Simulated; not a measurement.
Formation energy of ThGe₂ (AlB2-type structure)

The computed numbers are results of LDA, scalar-relativistic (no spin polarisation) in a plane-wave PAW code at 420 eV, Γ-centred 8×8×8 mesh, 0.05 eV Gaussian smearing. The datasets are the program's generated set soft_2.

This is a trial structure made by placing the elements on a prototype's sites, so it needn't be the stable form.

It takes space group P6/mmm (No. 191, hexagonal). The conventional cell has a = 4.341 Å, b = 4.341 Å, c = 3.977 Å, α = 90.00°, β = 90.00°, γ = 120.00°. Th (site symmetry 6/mmm) is surrounded by 12 Ge at 3.20 Å. Ge (site symmetry -6m2) has 3 Ge at 2.51 Å as nearest neighbours. (Shells end 15 % past the nearest neighbour.)

The elements were computed in their standard states with the same datasets, cutoff and functional (metals past bismuth relaxed, though not below 94.5 % of their measured volumes, the rest of the way estimated from pressure and bulk modulus). Total energies depend on the potentials used, so only differences within one code and one set of settings carry meaning.

Energy of the relaxed cell (3 atoms, smearing extrapolated to zero): -21305.519 eV. Elements, in eV/atom: Th -12872.385, Ge -4215.720.

Question: What is the formation energy?

Answer: [-21305.519 − (1 × -12872.385 + 2 × -4215.720)] / 3 = -0.56 eV/atom, or -54 kJ per mole of atoms.

The value is for 0 K, without zero-point energy. A negative value shows stability against the elements alone, not against other compounds or structures.

Scalar-relativistic only: spin–orbit splittings of the heavy atoms' levels are missing.

Wall times with 3 atoms in the input, where recorded: LDA fixed-volume relaxation (4 runs), 4.8 to 6.7 s each; LDA single point, 7.7 s. They ran on 4 threads (processor not recorded). This isn't a like-for-like benchmark. The program was a development build.
